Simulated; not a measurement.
# Stability checks on a candidate for BeH2

The structure comes from a generated guess, relaxed at this level; another structure or a mixture of phases may lie lower.

Theory: DFT PBE, scalar-relativistic, plane waves, PAW. Settings of the last relaxation (12-atom cell): 420 eV, 6×6×6 k points, Gaussian smearing of 0.02 eV, no spin polarisation.

```cif
data_structure
_symmetry_space_group_name_H-M 'P1'
_symmetry_Int_Tables_number 1
_cell_length_a 4.4592
_cell_length_b 4.7691
_cell_length_c 5.5722
_cell_angle_alpha 69.428
_cell_angle_beta 89.611
_cell_angle_gamma 80.573
_cell_volume 109.28
loop_
_atom_site_label
_atom_site_type_symbol
_atom_site_symmetry_multiplicity
_atom_site_Wyckoff_symbol
_atom_site_fract_x
_atom_site_fract_y
_atom_site_fract_z
_atom_site_occupancy
Be1 Be 1 a 0.31233 0.78429 0.25120 1
Be2 Be 1 a 0.05605 0.29993 0.21275 1
Be3 Be 1 a 0.15893 0.89438 0.63466 1
Be4 Be 1 a 0.68505 0.71898 0.96261 1
H1 H 1 a 0.22884 0.54600 0.16881 1
H2 H 1 a 0.18116 0.08911 0.09543 1
H3 H 1 a 0.25481 0.67029 0.52064 1
H4 H 1 a 0.63240 0.79599 0.19472 1
H5 H 1 a 0.02812 0.20088 0.48239 1
H6 H 1 a 0.77004 0.39360 0.06001 1
H7 H 1 a 0.42349 0.87853 0.78554 1
H8 H 1 a 0.91182 0.85275 0.79907 1
```

The zero of energy is the elements' standard structures at the same level (H₂ as a molecule); no fitted shifts are applied.

Problem. These tests were run: energy against the elements; phonons on a 2×2×1 q mesh; elastic tensor. What do they show?

Solution.

```tsv
test	result
energy against the elements	+0.005 eV/atom
phonons on a 2×2×1 q mesh	no imaginary mode on the mesh, but the interpolation dips to 28i cm⁻¹ between its points
elastic tensor	least eigenvalue 8 GPa
```

It fails none of these tests outright. Other phases of the system weren't compared here, so this isn't yet thermodynamic stability. Undecided within the accuracy: energy against the elements and phonons on a 2×2×1 q mesh.

With hydrogen, zero-point motion can shift formation energies by some tens of meV/atom. The run for the phonons used a 6×6×6 k mesh. The run for the elastic tensor used a 6×6×6 k mesh.

Wall times, where recorded: PBE single point (12 atoms), 6.2 s; PBE cell relaxation (3 runs, 12 atoms), 48 s to 2.2 min each; PBE phonon run, 31 min; PBE elastic-constant run (12 atoms), 32 min. They ran on one thread of Arm Neoverse V1. Launch command: `dft run input.yaml --threads 1 --pin off --max-ram 2560MiB --backend cpu --events-out ev --progress --plain --runs-dir out`. This isn't a like-for-like benchmark. The hosts were shared with other jobs. The program was a development build.
